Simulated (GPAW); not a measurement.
Runs of GPAW 26.7.0 on C. The structure is cubic, space group Pm-3m (No. 221). Conventional cell: a = 2.620 Å, b = 2.620 Å, c = 2.620 Å, α = 90.00°, β = 90.00°, γ = 90.00°. Around C (site symmetry 4/mmm) lie 8 C at 1.85 Å. The cell was built by a generator and needn't be a form met in nature.

```tsv
level	potentials or basis	eigensolver	gap on the mesh (eV)	pressure (GPa)	relaxed volume (Å³/atom)
PBEsol	PAW data sets generated in the run's folder for this functional, pw	-	none	0.0	5.73
RPBE	the program's PAW data sets (release 1.2.1) made for this functional, pw	-	none	0.0	6.24
BLYP	PAW data sets generated in the run's folder for this functional, pw	davidson	none	0.1	(b)
revPBE	the program's PAW data sets (release 1.2.1) made for this functional, pw	-	none	0.4	(a)
LDA	the program's PAW data sets (release 1.2.1) made for this functional, pw	-	none	0.0	5.59
PBE	GPAW PAW data sets (gpaw-data 1.2.1), pw	-	none	-0.1	6.06
```

Alike in all rows: task relaxation of cell and atoms; no spin polarisation; cell relaxed; k mesh 10 × 10 × 10; cutoff (eV) 800; smearing fermi-dirac 0.05 eV.

**Question.** Estimate the missing entries.

**Answer.** (a) 6.18; (b) 6.69.

Caveats: the real-space grid changes only in steps as the cell moves.

A gap of «none» marks a metal or a gap under the smearing width.

Wall-clock times with 3 atoms in the input: PBE cell relaxation, 31 s; BLYP cell relaxation, 33 s; revPBE cell relaxation, 33 s; RPBE cell relaxation, 43 s; PBEsol cell relaxation, 51 s; LDA cell relaxation, 60 s. They ran on one thread of Arm Neoverse V2. This isn't a like-for-like benchmark. The hosts were shared with other jobs.
